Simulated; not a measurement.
This guess for InReSb2Te is about to be relaxed.

```cif
data_structure
_symmetry_space_group_name_H-M 'P-4m2'
_symmetry_Int_Tables_number 115
_cell_length_a 4.8656
_cell_length_b 4.8656
_cell_length_c 5.7873
_cell_angle_alpha 90.000
_cell_angle_beta 90.000
_cell_angle_gamma 90.000
_cell_volume 137.01
loop_
_atom_site_label
_atom_site_type_symbol
_atom_site_symmetry_multiplicity
_atom_site_Wyckoff_symbol
_atom_site_fract_x
_atom_site_fract_y
_atom_site_fract_z
_atom_site_occupancy
In1 In 1 c 0.50000 0.50000 0.50000 1
Re1 Re 1 b 0.50000 0.50000 0.00000 1
Sb1 Sb 2 g 0.00000 0.50000 0.41965 1
Te1 Te 1 d 0.00000 0.00000 0.50000 1
```

These are results of DFT PBE, scalar-relativistic, plane waves, PAW, not measurements. Cutoff 420 eV, Gaussian smearing, Γ-centred meshes. Cell and atoms relax first on a coarse mesh, the cell is then made exact in the group found at 0.06 to 0.08 Å, and last on a converged mesh; the steps can't lower the symmetry of their start. No spin polarisation.

A guess keeps its type if space group and coordination stay and the shape of the cell changes little (axis ratios within about 15 %, angles within 6°); the volume may change.

Task: Will the relaxed cell still be of the starting type?

Result: It doesn't keep its type. The symmetry stays P-4m2 (No. 115). The volume per atom grows by 3.2 %, from 27.4 to 28.3 Å³. The shortest distance goes from 2.48 Å (In–Sb and Sb–Te) to 2.59 Å (Re–Sb). The ratio c/a of the conventional cell changes by a factor of 0.89. Counting neighbours within 15 % of an atom's shortest distance, the start has In 4, Re 2, Sb 4, Te 4 and the end In 2, Re 6, Sb 2, Te 12. In detail, at the end In is surrounded by 2 Re at 2.70 Å, 4 Sb at 3.47 Å, 4 Te at 3.62 Å and 4 Sb at 3.98 Å; around Re lie 4 Sb at 2.59 Å and 2 In at 2.70 Å; around Sb lie 2 Re at 2.59 Å, 2 In at 3.47 Å, 2 Te at 3.47 Å, 4 Sb at 3.69 Å, 2 In at 3.98 Å and 2 Te at 3.98 Å; Te is surrounded by 4 Sb at 3.47 Å, 4 In at 3.62 Å and 4 Sb at 3.98 Å.

```cif
data_structure
_symmetry_space_group_name_H-M 'P-4m2'
_symmetry_Int_Tables_number 115
_cell_length_a 5.1216
_cell_length_b 5.1216
_cell_length_c 5.3919
_cell_angle_alpha 90.000
_cell_angle_beta 90.000
_cell_angle_gamma 90.000
_cell_volume 141.43
loop_
_atom_site_label
_atom_site_type_symbol
_atom_site_symmetry_multiplicity
_atom_site_Wyckoff_symbol
_atom_site_fract_x
_atom_site_fract_y
_atom_site_fract_z
_atom_site_occupancy
In1 In 1 c 0.50000 0.50000 0.50000 1
Re1 Re 1 b 0.50000 0.50000 0.00000 1
Sb1 Sb 2 g 0.00000 0.50000 0.06614 1
Te1 Te 1 d 0.00000 0.00000 0.50000 1
```

The last run used a 6×6×6 mesh for its 5-atom cell and Gaussian smearing of 0.10 eV. These runs have no spin–orbit coupling, which can matter for Re, Sb and Te. A structure relaxed within its symmetry needn't be a true minimum. Another cell of the same search, in P3m1, lies 132 meV/atom lower, so this cell isn't the stable form at this level.

Wall time of the runs with 5 atoms in the input, where recorded: PBE single point, 32 s; PBE cell relaxation (3 runs), 73 to 96 s each. They ran on one thread of Intel Xeon Platinum 8259CL (Skylake/Cascade Lake). Launch command: `dft run input.yaml --threads 1 --pin off --max-ram 2560MiB --backend cpu --events-out ev --progress --plain --runs-dir out`. Each time covers all that its run computed. The hosts were shared, and the program was a development build.
